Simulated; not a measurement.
A plane-wave DFT run (scalar-relativistic PAW potentials unless the input names others): input and command.

```yaml
crystal:
  lattice:
    - [-2.3625113068, 2.3625113068, 5.4663257773]
    - [2.3625113068, -2.3625113068, 5.4663257773]
    - [2.3625113068, 2.3625113068, -5.4663257773]
  atoms:
    - { symbol: Ba, position: [0.3400737851, 0.3400737851, 0.0] }
    - { symbol: Ba, position: [0.6599262149, 0.6599262149, 0.0] }
    - { symbol: Bi, position: [0.0, 0.0, 0.0] }
basis:
  ecutwfc: 420
kpoints:
  mp_grid: { grid: [14, 13, 15] }
hamiltonian:
  xc: pbe
scf:
  occupations: { method: gaussian, width: 0.1 }
  max_iter: 75
output:
  forces: true
  eigenvalues: true
  stress: true
```

```bash
dft run input.yaml --threads 1 --pin off --max-ram 2560MiB --backend cpu --events-out ev --progress --plain --runs-dir out
```

Abridged log:
```
Warning: crystal.symmetry: narrowed to the stabiliser of the k-point mesh — unitary ops 16 → 2; excluded 14 operations that carry a point of the 14×13×15 mesh (shift [0, 0, 0]) off the mesh (the run samples exactly the mesh kpoints.mp_grid names, as under crystal.symmetry.detect: false, and its converged state has the mesh's symmetry, not the crystal's; ε∞, the Born charges and the force constants of a linear response (`dielectric:` by the response, `phonons.method: dfpt`) are averaged over those of the crystal's operations that the state keeps within a tolerance, where `mesh_tensors`, `unaver ...
Basis set: ecut = 420 eV, 2379 PW (Γ), exchange–correlation on 90×90×90 points (8 copies of the dense FFT grid, shifted against one another)
Bands: 22, of which v1, the nominal top of the filled ones, is band 18 counted from 1 (17 counted from 0)
Symmetry: 2 space group operations
k-points: 1366 of 2730
SCF iter   1: F=—  HF=-24297.515923 eV  |F-HF|=—  |Δ(HF+E_count)|=         —  Δρ=2.73e-3  dr2=1.49e-2  ethr=1.77e-3  ⟨swp⟩=9.5  Hψ=168039  notcnv=0
SCF iter   2: F=—  HF=-24297.516008 eV  |F-HF|=—  |Δ(HF+E_count)|=   8.57e-5  Δρ=1.75e-3  dr2=7.32e-3  ethr=4.26e-5  ⟨swp⟩=1.3  Hψ=43413  notcnv=0
SCF iter   3: F=—  HF=-24297.515911 eV  |F-HF|=—  |Δ(HF+E_count)|=   9.78e-5  Δρ=3.74e-4  dr2=2.75e-4  ethr=2.09e-5  ⟨swp⟩=2.9  Hψ=53696  notcnv=0
SCF iter   4: F=—  HF=-24297.515926 eV  |F-HF|=—  |Δ(HF+E_count)|=   1.54e-5  Δρ=1.39e-4  dr2=3.22e-5  ethr=7.85e-7  ⟨swp⟩=1.2  Hψ=32629  notcnv=0
SCF iter   5: F=—  HF=-24297.515890 eV  |F-HF|=—  |Δ(HF+E_count)|=   3.64e-5  Δρ=3.25e-5  dr2=1.20e-6  ethr=9.20e-8  ⟨swp⟩=3.0  Hψ=53991  notcnv=0
SCF iter   6: F=—  HF=-24297.515890 eV  |F-HF|=—  |Δ(HF+E_count)|=   8.68e-7  Δρ=7.59e-6  dr2=1.34e-7  ethr=3.44e-9  ⟨swp⟩=2.2  Hψ=46104  notcnv=0
SCF iter   7: F=-24297.515890 eV  HF=-24297.515890 eV  |F-HF|=5.49e-9  |Δ(HF+E_count)|=   3.72e-8  Δρ=2.33e-6  dr2=1.92e-8  ethr=2.86e-10  ⟨swp⟩=7.0  Hψ=154400  notcnv=0
SCF 1 converged in 7 iterations: F = -24297.515890 eV  dr2 = 1.92e-8
SCF converged after 7 iterations
Free energy (F): -24297.515890 eV
Harris-Foulkes:  -24297.515890 eV  (|F-HF|=5.49e-9)
Internal energy: -24297.502865 eV  (E = F + TS)
E sigma→0 (E₀):  -24297.509378 eV
Entropy (-TS):   -0.013025 eV (-4.342 meV/atom)
Fermi energy:    9.504305 eV
--- Forces (eV/Å), atoms counted from 1 ---
  atom   1  Ba    -0.00041976     0.00007705     0.00595598
  atom   2  Ba     0.00041976    -0.00007705    -0.00595598
  atom   3  Bi     0.00000000     0.00000000     0.00000000
--- Stress (GPa, compression-positive) ---
        0.026646      -0.000373      -0.002408
       -0.000373       0.024702      -0.000714
       -0.002408      -0.000714      -0.028783
  P = ⅓ Tr σ = 0.0075 GPa (0.075 kbar)
```

One setting here is unusual or wrong in general: a mesh that breaks the symmetry (kpoints.mp_grid.grid: [14, 14, 14] → [14, 13, 15]). For this cell it did little harm to the result: the run converged in 7 SCF iterations with an energy at zero smearing 0.11 meV/atom above the reference's, pressure 0.01 GPa, largest force 0.006 eV/Å, no gap on the mesh. The program drops the symmetry operations that the mesh breaks, which leaves more k-points to solve, 1366 here. A reference run on usual settings, whose relaxation ended at this geometry, converged, and the end of its own relaxation has pressure 0.00 GPa, largest force 0.005 eV/Å, no gap on the mesh.

The run took 2.2 min on 1 thread of Intel(R) Xeon(R) Platinum 8488C (Sapphire Rapids), with other jobs on the host, peak memory 2.3 GiB.